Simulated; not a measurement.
Input and command of a calculation (plane waves; scalar-relativistic PAW potentials unless the input names others):

```yaml
crystal:
  lattice:
    - [2.6643138853, 0.0, 0.0]
    - [-1.3321569427, 2.3073635083, 0.0]
    - [0.0, 0.0, 17.7873235841]
  atoms:
    - { symbol: Zn, position: [0.3333333333, 0.6666666667, 0.1753828239] }
    - { symbol: Zn, position: [0.6666666667, 0.3333333333, 0.6753828239] }
    - { symbol: Zn, position: [0.3333333333, 0.6666666667, 0.3246171761] }
    - { symbol: Zn, position: [0.6666666667, 0.3333333333, 0.8246171761] }
    - { symbol: Cu, position: [0.3333333333, 0.6666666667, 0.5572134129] }
    - { symbol: Cu, position: [0.6666666667, 0.3333333333, 0.0572134129] }
    - { symbol: Cu, position: [0.3333333333, 0.6666666667, 0.9427865871] }
    - { symbol: Cu, position: [0.6666666667, 0.3333333333, 0.4427865871] }
basis:
  ecutwfc: 420
kpoints:
  mp_grid: { grid: [18, 18, 2] }
hamiltonian:
  xc: b3-lyp
scf:
  occupations: { method: gaussian, width: 0.1 }
  max_iter: 60
output:
  forces: true
  eigenvalues: true
  stress: true
```

```bash
dft run input.yaml --threads 1 --pin off --max-ram 2560MiB --backend cpu --events-out ev --progress --plain --runs-dir out
```

Task: What will the program do with this input?

Result: The program refuses it, because of an unknown functional (hamiltonian.xc: "pbe" → "b3-lyp"; the functional meant is spelt b3lyp). With the sound run's settings it is accepted.

Abridged log:
```
Error: YAML parse error: error: line 20 column 7: hamiltonian.xc: unknown variant `b3-lyp`, expected one of `lda`, `lda-pw`, `pw92`, `pbe`, `pbesol`, `rpbe`, `revpbe`, `blyp`, `pbe0`, `revpbe0`, `b3lyp`, `b3lyp5`, `hse06`, `wpbeh`, `hiss`, `lc_wpbe`, `cam_b3lyp`, `hf`, `r2scan`, `r2scanh`, `r2scan0`, `r2scan50`
  --> <input>:20:7
   |
18 |   mp_grid: { grid: [18, 18, 2] }
19 | hamiltonian:
20 |   xc: b3-lyp
   |       ^ hamiltonian.xc: unknown variant `b3-lyp`, expected one of `lda`, `lda-pw`, `pw92`, `pbe`, `pbesol`, `rpbe`, `revpbe`, `blyp`, `pbe0`, `revpbe0`, `b3lyp`, `b3lyp5`, `hse06`, `wpbeh`, `hiss`, `lc_wpbe`, `cam_b3lyp`, `hf`, `r2scan`, `r2scanh`, `r2scan0`, `r2scan50`
21 | scf:
22 |   occupations: { method: gaussian, width: 0.1 }
   |
```